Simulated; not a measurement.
## InSnSbH: input and output

Input file of the program:

```yaml
crystal:
  lattice:
    - [4.537241, 0.0, 0.0]
    - [-2.268621, 3.929367, 0.0]
    - [0.0, 0.0, 5.3617]
  atoms:
    - { symbol: Sb, position: [0.6667, 0.3333, 0.5877] }
    - { symbol: H, position: [0.6667, 0.3333, 0.9092] }
    - { symbol: Sn, position: [0.3333, 0.6667, 0.4594] }
    - { symbol: In, position: [0.0, 0.0, 0.0] }
  symmetry: { tolerance: 0.0003 }
kpoints:
  mp_grid: { grid: [9, 9, 6], shift: [0, 0, 0] }
  band_path:
    path:
      - [0.0, 0.0, 0.0]
      - [0.5, 1.0e-08, 0.0]
      - [0.33333333, 0.33333334, 0.0]
      - [0.0, 0.0, 0.0]
      - [0.0, 0.0, 0.5]
      - [0.5, 1.0e-08, 0.5]
      - [0.33333333, 0.33333334, 0.5]
      - [0.0, 0.0, 0.5]
      - [0.5, 1.0e-08, 0.5]
      - [0.5, 1.0e-08, 0.0]
      - [0.33333333, 0.33333334, 0.5]
    npoints: 6
magnetization:
  spin_polarized: false
scf:
  occupations: { method: fermi_dirac }
  lower_state_search: "off"
  max_iter: 200
hamiltonian:
  pseudopotentials: { kind: paw }
  xc: r2scan
basis:
  ecutwfc: 500
  fft_grid_basis: typed
output:
  forces: true
  stress: true
  eigenvalues: true
  bader: true
  populations: true
  elf: true
  write_potential: true
  volumetric_format: npy
  dos:
    e_range: [-12, 8]
    de: 0.05
    projected: { site_lists: { H: [H], In: [In], Sb: [Sb], Sn: [Sn] } }
checkpoint:
  read: saved_state
```

The run starts from an earlier solution of this cell. 

Output (shortened):

```
SCF iter   1: F=-18163.4869 eV  Δρ=1.91e-3  dr2=1.12e-2  dr2_τ=1.54e-4
SCF iter   2: F=-18163.4898 eV  Δρ=1.27e-3  dr2=5.42e-3  dr2_τ=1.25e-5
SCF iter   3: F=-18163.4920 eV  Δρ=4.02e-4  dr2=3.90e-4  dr2_τ=3.89e-6
SCF iter   4: F=-18163.4921 eV  Δρ=1.57e-4  dr2=5.75e-5  dr2_τ=3.99e-7
SCF iter   5: F=-18163.4921 eV  Δρ=4.94e-5  dr2=2.85e-6  dr2_τ=7.55e-8
SCF iter   6: F=-18163.4921 eV  Δρ=1.39e-5  dr2=2.76e-7  dr2_τ=8.78e-9
SCF iter   7: F=-18163.4921 eV  Δρ=5.08e-6  dr2=4.57e-8  dr2_τ=9.17e-10
Free energy (F): -18163.4921 eV
Harris-Foulkes:  -18163.4921 eV  (|F-HF|=1.22e-8)
Internal energy: -18163.4393 eV  (E = F + TS)
E sigma→0 (E₀):  -18163.4657 eV
Entropy (-TS):   -0.0528 eV (-13.210 meV/atom)
Fermi energy:    9.1801 eV
--- Per-component energies (eV) ---
  E_band       = -367.6246
  E_kinetic    = 650.3328
  E_local      = -4044.4676  (includes V_loc(G=0)·N_el)
  E_nonlocal   = 699.3015
  E_hartree    = 1905.9563
  E_xc         = -714.3308
  E_vxc        = -329.6348  (∫ρ·V_xc dr)
  E_paw        = -12941.5861  (= ΣΔE_a)
  E_vpaw       = -1176.9587  (= ΣTr[D̂ρ^β])
  E_aug_tail   = -0.0004  (compensation charges beyond the density's cutoff)
  E_vtau       = 21.8938  (kinetic-family band-sum trace: ∫τ·v_τ [+ j·A + Jᵃ·Aᵃ] dr)
  E_ewald      = -3720.8518
  E_core_change = 2.2069  (= ΣΔE_core)
  E_smearing   = -0.0528  (= −TS)
--- Stress (GPa, compression-positive) ---
       11.2547       0.0000       0.0000
        0.0000      11.2547       0.0000
        0.0000       0.0000       2.7869
  P = ⅓ Tr σ = 8.4321 GPa (84.321 kbar)
--- Löwdin populations: 4 sites ---
  site symbol       q [e]
     0     Sb     14.6421
     1      H      1.1044
     2     Sn     14.0835
     3     In     13.0431
  spilling = 0.0029 (of n_electrons = 43.0000)
--- Bader charges: 4 sites ---
  site symbol  charge [e]  shift [e]
     0     Sb      0.0507     0.0026
     1      H     -0.3937     0.0017
     2     Sn      0.0309     0.0009
     3     In      0.3121     0.0000
```

Absolute energies hang on the potentials; compare differences alone.

Origin: a known structure type with other elements, at an estimated volume, so it need not be a known compound. Caveats: atoms or cell far from equilibrium.

Run time: the run behind this (4 atoms in its input) took 2 min on one thread (processor not recorded). The program was a development build.
